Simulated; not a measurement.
## What DFT gives for InH$_{4}$Pb$_{3}$Br$_{4}$O$_{4}$

```
CELL_PARAMETERS angstrom
7.45895 0.00351 0.30174
0.00194 3.85543 -0.11039
0.40914 -0.27060 10.17068
ATOMIC_POSITIONS crystal
H 0.29921 0.23546 0.38564
H 0.20077 0.76082 0.88191
H 0.79913 0.24489 0.11536
H 0.67868 0.76277 0.61407
O 0.37268 0.24236 0.46512
O 0.12482 0.75366 0.96091
O 0.87967 0.23795 0.04237
O 0.62065 0.77341 0.54456
Pb 0.20040 0.23719 0.08110
Pb 0.29447 0.75029 0.58859
Pb 0.69840 0.23407 0.41660
In 0.81351 0.74925 0.90506
Br 0.04754 0.74534 0.32105
Br 0.43661 0.25935 0.82344
Br 0.55478 0.75614 0.17854
Br 0.94299 0.25002 0.67510
```

Level: r2SCAN, no spin polarisation; 500 eV; 3×5×2 (shifted by 0.5, 0, 0 steps) mesh; fermi-dirac occupations (width 0.1 eV); the program, fixed geometry. The cell carries a charge of -1 e on a uniform background.

Question: Which orbitals make up the band edges?

Answer: Within 0.7 eV of the edges, the states project mainly on In s (50 %), Br p (17 %) and O p (14 %) below the gap and on Pb p (71 %) above it.

Question: Where is the largest force?

Answer: The largest is on H4: 7.59 eV/Å, components (4.05, -0.34, 6.42). It makes 179° with the line to a nearest neighbour, O8 at 0.86 Å, pointing away from it.

Question: What is the band gap?

Answer: The gap on the k mesh is 1.32 eV; the mesh may miss the band edges, so the true gap of this level can be smaller.

Question: How is the charge shared?

Answer: Bader charges in e: In +0.79, H +0.55 to +0.61, Pb +1.30, Br -0.74 to -0.71, O -1.29 to -1.24. In the mean Pb gives up most and O takes most.

Origin: a cell with a point defect, so it need not be a known compound. Caveats: an odd or shifted mesh can miss the band edges, so this level's true gap may be smaller; no spin-orbit coupling, which can shift this gap by tenths of an eV; atoms or cell far from equilibrium; charged cell with a uniform background.

Timing: the run behind this (16 atoms in its input) took 2.4 min (wall time) on 2 threads (processor not recorded). The program was a development build.
